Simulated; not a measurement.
# Photoemission of a AlN sheet with a substitutional Ni in every 8 sites

Aim: core-level components, unfolded bands and work function of a AlN sheet with a substitutional Ni in every 8 sites.

Main program and level: unnamed code; DFT, PBEsol, plane-wave PAW, default files, scalar-relativistic, in the first sound run; inputs show where later runs differ.

**1. The structure**

The cell holds 2 atoms: 1 Al and 1 N. Cell: a = 3.126 Å, b = 3.126 Å, c = 16.000 Å, α = 90.0°, β = 90.0°, γ = 120.0°. It derives from AlN. Vacuum lies along c.

**2. The plain sheet**

The plain sheet, as typed and not relaxed, is the reference.

The input, input.yaml:

```yaml
crystal:
  lattice:
    - [3.126, 0.0, 0.0]
    - [-1.563, 2.7071954122, 0.0]
    - [0.0, 0.0, 16.0]
  atoms:
    - { symbol: Al, position: [0.3333333333, 0.6666666667, 0.5] }
    - { symbol: "N", position: [0.6666666667, 0.3333333333, 0.5] }
kpoints:
  mp_grid: { grid: [24, 24, 1] }
  band_path:
    path:
      - [0.3333333333333, 0.3333333333333, 0.0]
      - [0.0, 0.0, 0.0]
      - [0.5, 0.0, 0.0]
      - [0.3333333333333, 0.3333333333333, 0.0]
    npoints: 20
scf:
  occupations: { method: fermi_dirac, width: 0.03 }
  n_extra_bands: 8
hamiltonian:
  xc: pbesol
  pseudopotentials: { kind: paw }
output:
  forces: true
  write_potential: true
  volumetric_format: []
  efg: { contact_densities: true }
  dos:
    projected: true
    de: 0.05
    e_range: [-30, 12]
    method: { smearing: { sigma: 0.1, scheme: gaussian } }
  fatbands: true
```

On the command line:

```sh
dft run input.yaml --threads 4 --pin off --max-ram 6144MiB --backend cpu --events-out ev --progress --plain --runs-dir out
```

Numbers of over 12 decimals in the logs are rounded to 6 here.

What it wrote:

```text
scf.n_extra_bands = 8 over 4 filled bands (N_el = 8.0): the run solves 12 bands
Engine: dft, aarch64-unknown-linux-gnu
Pseudopotentials: kind: paw
Pseudopotential: Al, paw, valence charge 3, recommended cutoff 420 eV (normal), Al.paw
Pseudopotential: N, paw, valence charge 5, recommended cutoff 420 eV (normal), N.paw
Functional definition: PBEsol
  exchange = pbesol_x
  correlation = pbesol_c
Crystal: 2 atoms, lattice volume = 135.403 Å³
Basis set: ecut = 420 eV, 2645 PW (Γ), exchange–correlation on 48×48×216 points (8 copies of the dense FFT grid, shifted against one another)
Bands: 12, of which v1, the nominal top of the filled ones, is band 4 counted from 1 (3 counted from 0)
Symmetry: 12 space group operations
Space group: P-6m2 (ITA 187), of the structure as read, at distance tolerance 5.1e-5 Å
k-points: 61 of 576 (time reversal used)
Non-local potential: Al, projectors of the file, l = 0: 2, l = 1: 2, l = 2: 1
Non-local potential: N, projectors of the file, l = 0: 2, l = 1: 2, l = 2: 1
PAW form: soft (Blöchl's): semilocal exchange-correlation on the pseudo side does not see the compensation charge
PAW frozen core: Al, regenerated for the run's functional, and the local potential with it (the file was generated under x = pbe(κ = 0.804, μ = 0.219515), c = pbe(β = 0.066725))
PAW frozen core: N, regenerated for the run's functional, and the local potential with it (the file was generated under x = pbe(κ = 0.804, μ = 0.219515), c = pbe(β = 0.066725))
PAW one-centre angular grid: Al, 110 points (default); XC on 64 Gauss nodes
PAW one-centre angular grid: N, 110 points (default); XC on 64 Gauss nodes
Initial density: superposition of atomic densities (neutral atoms: chi_scale 0, normalization atom), corrected by the library's trained network
Initial wavefunctions: pseudopotential atomic-orbital guess
Functional: x = pbesol(κ = 0.804, μ = 0.123457), c = pbesol(β = 0.046)
SCF iter   1: F=—  HF=-904.761099 eV  |F-HF|=—  |Δ(HF+E_count)|=         —  Δρ=3.86e-3  dr2=2.32e-2  ethr=1.77e-3  ⟨swp⟩=6.4  Hψ=5511  notcnv=0  defer=7
preconditioner: auto → none  [insulator: Δε(μ)=2.850 eV  Ē_g=13.025 eV  σ=0.030 eV  W_gap=1.00  n_scr=8 (ndim 8)  ℏωp=9.0 eV  f_vac=0.698  D(μ)=0.00/eV (n_scr^D=0)  ε∞_Penn≈1.5]
SCF iter   2: F=—  HF=-904.760560 eV  |F-HF|=—  |Δ(HF+E_count)|=   5.39e-4  Δρ=2.47e-3  dr2=8.43e-3  ethr=2.90e-4  ⟨swp⟩=2.4  Hψ=1791  notcnv=0  defer=128
SCF iter   3: F=—  HF=-904.758748 eV  |F-HF|=—  |Δ(HF+E_count)|=   1.81e-3  Δρ=4.43e-4  dr2=1.96e-4  ethr=1.05e-4  ⟨swp⟩=2.5  Hψ=1174  notcnv=0  defer=128
SCF iter   4: F=—  HF=-904.759768 eV  |F-HF|=—  |Δ(HF+E_count)|=   1.02e-3  Δρ=4.10e-5  dr2=3.98e-6  ethr=2.46e-6  ⟨swp⟩=3.1  Hψ=1425  notcnv=0  defer=128
SCF iter   5: F=—  HF=-904.759730 eV  |F-HF|=—  |Δ(HF+E_count)|=   3.79e-5  Δρ=1.72e-5  dr2=5.73e-7  ethr=4.97e-8  ⟨swp⟩=2.2  Hψ=1272  notcnv=0  defer=128
SCF iter   6: F=-904.759731 eV  HF=-904.759731 eV  |F-HF|=3.64e-8  |Δ(HF+E_count)|=   5.20e-7  Δρ=4.89e-6  dr2=6.28e-8  ethr=1.25e-9  ⟨swp⟩=16.0  Hψ=5923  notcnv=0
SCF 1 converged in 6 iterations: F = -904.759731 eV  dr2 = 6.28e-8
  greatest PAW one-centre occupation: 0.787 electrons in one spin orbital (limit 2), on the N atom at site 1 (counted from 0), in its partial waves of l = 0
NSCF: frozen V_eff on 61 k-points
WARN: The output density's exchange-correlation potential varies sharply where the density is thin. Do not read a vacuum level from v_tot or v_xc, or from such a field of the output density. On a cell that repeats whose density bears no net charge and no dipole along the vacuum's axis use v_es (v_loc + v_h of the components); under efield.dipole_correction with no amplitude use v_es + v_field, which holds any externa [...]
SCF converged after 6 iterations
Free energy (F): -904.759731 eV
Harris-Foulkes:  -904.759731 eV  (|F-HF|=3.64e-8)
Internal energy: -904.759731 eV  (E = F + TS)
E sigma→0 (E₀):  -904.759731 eV
Fermi energy:    -1.998346 eV
--- Per-component energies (eV) ---
  E_band       = -65.687404
  E_kinetic    = 155.211471
  E_local      = -1682.032424  (includes V_loc(G=0)·N_el)
  E_nonlocal   = 56.219365
  E_hartree    = 766.535049
  E_xc         = -98.749906
  E_vxc        = -104.816913  (∫ρ·V_xc dr)
  E_paw        = -577.788811  (= ΣΔE_a)
  E_vpaw       = -23.330645  (= ΣTr[D̂ρ^β])
  E_aug_tail   = 0.000092  (compensation charges beyond the density's cutoff)
  E_ewald      = 475.798196
  E_core_change = 0.047238  (= ΣΔE_core)
  E_smearing   = -0.000000  (= −TS)
  E_closure    = -0.000000  (closes the sum)
  Σ components = -904.759731   (vs F -904.759731, Δ=0.00e0)
--- Forces (eV/Å), atoms counted from 1 ---
  atom   1  Al     0.00000000    -0.00000000     0.00000000
  atom   2  N      0.00000000     0.00000000     0.00000000
  max |Σ_I F_I| component: 3.70e-17 eV/Å
--- PAW observables at the nuclei: V_zz in 10²¹ V/m², potentials from the cell's mean, atoms counted from 1 ---
  atom   1  Al V_zz =    +9.037966   η = 0.0000   by run symmetry: allowed
            electrostatic potential = -1219.526078 V   contact ρ = 10041.524353 e/Å³
  atom   2  N  V_zz =    +0.222963   η = 0.0000   by run symmetry: allowed
            electrostatic potential = -504.560579 V   contact ρ = 1402.963351 e/Å³
--- Band table (eV; the first three rows and the last of 61) ---
  k-point 0: bands = [-17.1262, -5.7708, -4.2070, -4.2070, -0.5528, 1.5662, 1.9341, 3.2444, ... 4 higher]
  k-point 1: bands = [-17.1072, -5.7468, -4.3099, -4.2214, -0.4812, 1.5932, 1.9740, 3.2918, ... 4 higher]
  k-point 2: bands = [-17.0509, -5.6754, -4.5933, -4.2632, -0.2869, 1.6726, 2.0920, 3.4303, ... 4 higher]
  k-point 60: bands = [-15.5251, -7.3404, -7.1383, -3.4981, 2.4999, 4.5920, 4.7450, 5.5774, ... 4 higher]
```

Wall time 5.7 s (4 threads of Arm Neoverse V2, shared host); peak memory 0.5 GiB; 20 s of CPU time.

Numbers from this step:

```yaml
free_energy: -904.7597 eV
fermi_energy: -1.998 eV
symmetry_operations: 12
gap_on_the_k_mesh: 2.945 eV
zero_of_energy: valence-band maximum
share_of_occupied_states_in_no_projected_shell: 0.0091 of the occupied states in the window
gap_on_the_path: 2.945 eV
least_direct_gap_on_the_path: 3.654 eV
valence_top_on_path: 0 eV
ionisation_potential_upper_face: 5.416 eV
upper_vacuum_level_less_the_lowest_empty_level_kohn_sham_affinity: 2.471 eV
ionisation_potential_lower_face: 5.416 eV
```

The electronic bands at the labelled points (eV, zero at the valence-band maximum; v1 is the highest filled band, c1 the lowest empty one):

```csv
point,v3,v2,v1,c1,c2,c3
K,-3.84,-3.64,0.00,6.00,8.09,8.24
halfway,-3.27,-1.53,-1.23,5.05,5.90,7.20
Γ,-2.27,-0.71,-0.71,2.94,5.06,5.43
halfway,-3.01,-1.47,-1.10,4.57,5.79,6.75
M,-4.86,-1.45,-0.29,5.28,6.09,8.33
halfway,-4.57,-2.36,-0.17,5.57,7.11,8.55
K,-3.84,-3.64,0.00,6.00,8.09,8.24
```

Of the projections kept (Al1, N2, not projected), the largest for each band there; the rest of the weight can lie on other orbitals:

```csv
point,v3,v2,v1,c1,c2,c3
K,N2 0.71,N2 0.66,N2 0.97,Al1 0.99,Al1 0.56,not projected 1.00
Γ,N2 0.58,N2 0.95,N2 0.95,Al1 0.50,not projected 0.48,not projected 0.95
M,N2 0.68,N2 0.83,N2 0.92,Al1 0.87,Al1 0.67,Al1 0.41
K,N2 0.71,N2 0.66,N2 0.97,Al1 0.99,Al1 0.56,not projected 1.00
```

The electronic bands as a text plot (rows in eV, shown from -4.9 to 5.4 only):

```
    5.2 |          ++     +++++++++++++     +++    +++++++
    4.8 |            ++                    +
    4.4 |              +                 ++
    3.9 |               ++             ++
    3.5 |                 +++       +++
    3.1 |                    +++++++
    2.6 |
    2.2 |
    1.8 |
    1.4 |
    0.9 |
    0.5 |
    0.1 |****                                               *****
   -0.4 |    ****                                ***********
   -0.8 |        **      ****************      **
   -1.2 |          ******  ***     **    **********
   -1.6 |          **  ** *          ** ***        ******
   -2.1 |        **      ***************                 **
   -2.5 |     ***      **               **                 **
   -2.9 |   **       **                   *                  *
   -3.4 | **       **                      *                  **
   -3.8 |**      **                         ***                 *
   -4.2 |  ******                              **            ***
   -4.6 |                                        ************
         K                      Γ                    M          K
```

From the valence-band maximum. The planar mean, electrostatic potential by z:

z (Å), planar mean, electrostatic potential (eV) and a bar from the least value:
```
        0        5.4 ##############################
        1        5.4 ##############################
        2        5.4 ##############################
        3        5.4 ##############################
        4        5.4 ##############################
        5        5.4 ##############################
        6        5.2 ##############################
        7        2.5 #########################
        8      -11.1 
        9        2.5 #########################
       10        5.2 ##############################
       11        5.4 ##############################
       12        5.4 ##############################
       13        5.4 ##############################
       14        5.4 ##############################
       15        5.4 ##############################
```

The spectra weight each projected shell by its atomic cross section (Dirac–Hartree–Slater) and angular factor, for linear light with the analyser at 0° from the polarisation. Broadening, on top of any smearing of the DOS itself: a Gaussian of 0.35 eV and a Lorentzian of 0.05 eV plus 0.03 times the binding energy (full widths), Fermi edge at 20 K. Each atom is damped by exp[−depth/(λ cos θ)], θ = 0° from the normal, λ from the universal curve. Curves are cut 10 eV under the photon energy, above any shell that the free atom's threshold puts out of reach, or at the lower edge of the window: 15.4 eV at 60 eV, 15.4 eV at 1486.7 eV and 15.4 eV at 9251.7 eV. Dipole terms alone, which is rough above 3 keV; no background, satellites or final-state effects.

How the area divides among the shells (%):

```csv
shell,60 eV,1486.7 eV,9251.7 eV
Al 3s,2.0,18.1,30.5
Al 3p,2.7,2.9,0.6
N 2s,19.0,73.5,68.3
N 2p,76.4,5.6,0.6
```

(Part 1 of 5 ends here.)

[Logs are printed without paths, hosts, clocks, repeated set-up lines and the standing remarks that a program may print on its own settings, such as how far it seeks lower states.]

[Hosts, paths, dates, database ids (printed as entryN), source tags and the programs' standing remarks are cut or masked in the printed files.]

[Maps of the electrostatic potential energy from the program leave out the sawtooth potential of an applied field or a dipole correction, so their vacuum need not be flat; work functions include it.]
